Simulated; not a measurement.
AlGaN₂ (Pna2_1) at 2 levels of theory

One geometry, relaxed with PBE; plane waves with PAW potentials, scalar-relativistic. No spin polarisation. Gaps are the least over mesh and band path; pressure is positive in compression.

```cif
data_structure
_symmetry_space_group_name_H-M 'Pna2_1'
_symmetry_Int_Tables_number 33
_cell_length_a 5.4946
_cell_length_b 6.3399
_cell_length_c 5.1415
_cell_angle_alpha 90.000
_cell_angle_beta 90.000
_cell_angle_gamma 90.000
_cell_volume 179.11
loop_
_atom_site_label
_atom_site_type_symbol
_atom_site_symmetry_multiplicity
_atom_site_Wyckoff_symbol
_atom_site_fract_x
_atom_site_fract_y
_atom_site_fract_z
_atom_site_occupancy
Al1 Al 4 a 0.08214 0.12512 0.00072 1
Ga1 Ga 4 a 0.08491 0.62477 0.00107 1
N1 N 4 a 0.41130 0.13101 0.88628 1
N2 N 4 a 0.92219 0.88088 0.87193 1
```

| level | cutoff (eV) | k mesh | gap (eV) | pressure (GPa) |
| --- | --- | --- | --- | --- |
| PBE | 420 | 4×4×6 | 2.86 | 0.0 |

Task: What comes out on the same cell with r2SCAN?

Result:
| level | cutoff (eV) | k mesh | gap (eV) | pressure (GPa) |
| --- | --- | --- | --- | --- |
| r2SCAN | 500 | 4×4×6 | 3.37 | -5.4 |

It was reached by relaxing an invented guess, and it needn't be the stable form of this composition.

Wall time of the runs with 16 atoms in the input, where recorded: PBE cell relaxation (2 runs), 59 s to 5.3 min each; PBE single point, 7.4 min; r2SCAN single point, 12 min. They ran on one thread of Intel Xeon at 2.5 GHz (Skylake/Cascade Lake). Each time covers all that its run computed. The hosts were shared, so the times are rough. The program was a development build.
